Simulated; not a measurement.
Level of theory: DFT PBE, scalar-relativistic, plane waves, PAW. Cutoff 420 eV, Γ-centred meshes of about 0.25 Å⁻¹ or finer for metals and 0.3 Å⁻¹ for insulators (2π included), Gaussian smearing. These runs have no spin polarisation.

A search over trial structures of Si3IrRu gave this relaxed cell.

```yaml
crystal:
  lattice:
    - [3.97909, 0.00000, 0.00000]
    - [-1.98954, 3.44599, 0.00000]
    - [0.00000, 0.00000, 5.29373]
  atoms:
    - { symbol: Si, position: [0.33333, 0.66667, 0.97147] }
    - { symbol: Si, position: [0.00000, 0.00000, 0.37081] }
    - { symbol: Si, position: [0.66667, 0.33333, 0.63748] }
    - { symbol: Ru, position: [0.00000, 0.00000, 0.83619] }
    - { symbol: Ir, position: [0.66667, 0.33333, 0.18406] }
```

Q: Is this structure dynamically stable?

A: As far as tested, yes. The phonons on a 2×2×1 q mesh of the computed 5-atom cell show no imaginary mode. (Phonon run: 12×12×6 k mesh, Gaussian smearing of 0.10 eV.) After random moves of the atoms it relaxes back. The optical modes at Γ run from 117 to 363 cm⁻¹, and the highest mode on the mesh lies at 391 cm⁻¹. Si on its first site has 3 Ru at 2.41 Å, 3 Ir at 2.56 Å, 3 Si at 2.90 Å and 3 Si at 3.12 Å; around Si on its second site lie 1 Ru at 2.46 Å, 3 Ir at 2.50 Å, 3 Si at 2.70 Å, 1 Ru at 2.83 Å and 3 Si at 3.12 Å; Ru is surrounded by 7 Si at 2.41–2.53 Å, 1 Si at 2.83 Å and 3 Ir at 2.94 Å; Ir has 7 Si at 2.40–2.56 Å, 1 Si at 2.89 Å and 3 Ru at 2.94 Å; 1 more site not described.

These runs have no spin–orbit coupling, which can matter for Ir. Phonons of metals hang on the k mesh and the smearing.

Wall times, where recorded: PBE cell relaxation (5 atoms), 77 s on one thread; PBE phonon run, 5 min on 3 threads. They ran on AMD EPYC 7R43 (Zen 3). Launch command of the longer: `dft run input.yaml --threads 3 --pin off --max-ram 7680MiB --backend cpu --events-out ev --progress --plain --runs-dir out`. Each time covers all that its run computed. The hosts were shared, so the times are rough. The program was a development build.
